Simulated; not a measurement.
Method: DFT PBE, scalar-relativistic, plane waves, PAW. Settings: cutoff 420 eV, Γ-centred meshes spaced at most about 0.3 Å⁻¹, and about 0.25 Å⁻¹ or finer for metals (2π included), Gaussian smearing. No spin polarisation.

All energies are static (0 K, no zero-point motion).

Compare these two cells of Al₃SiNi, each relaxed at this level.

A.

```yaml
crystal:
  lattice:
    - [4.69371, 0.00000, 0.00000]
    - [0.00000, 4.69371, 0.00000]
    - [0.00000, 0.00000, 4.69371]
  atoms:
    - { symbol: Al, position: [0.50000, 0.00000, 0.00000] }
    - { symbol: Al, position: [0.00000, 0.50000, 0.00000] }
    - { symbol: Al, position: [0.00000, 0.00000, 0.50000] }
    - { symbol: Si, position: [0.00000, 0.00000, 0.00000] }
    - { symbol: Ni, position: [0.50000, 0.50000, 0.50000] }
```

B.

```yaml
crystal:
  lattice:
    - [4.46953, 0.00000, 0.00000]
    - [0.00000, 4.46953, 0.00000]
    - [0.00000, 0.00000, 4.46953]
  atoms:
    - { symbol: Al, position: [0.00000, 0.50000, 0.50000] }
    - { symbol: Al, position: [0.50000, 0.00000, 0.50000] }
    - { symbol: Al, position: [0.50000, 0.50000, 0.00000] }
    - { symbol: Si, position: [0.00000, 0.00000, 0.00000] }
    - { symbol: Ni, position: [0.50000, 0.50000, 0.50000] }
```

Task: Which placement of the atoms is lower in energy, and by how much?

Result: B is lower, by 0.70 eV/atom. The two share one framework of sites and differ in which element sits where. A has the antiperovskite type, space group Pm-3m (No. 221), 20.7 Å³/atom and no gap on its mesh; B has the antiperovskite type, space group Pm-3m (No. 221), 17.9 Å³/atom and no gap. Counting Al or Ni atoms around Si (for each partner element, those within 1.25 times its shortest distance or 1.15 times the sum of covalent radii, where it is the nearest in units of that sum or under 1.3; the shortest distance is added where it is long for a bond), A has Si 6 and B has Si 12 from 3.2 Å. The denser one is the lower, and pressure would at first widen the difference. Even the lower one lies +0.18 eV/atom against the reference forms of the elements (uncorrected), so neither is stable at this level. Both come from invented guesses. The lowest form computed isn't among them: it has space group P4mm (No. 99), 17.8 Å³/atom and lies 69 meV/atom below the best shown.
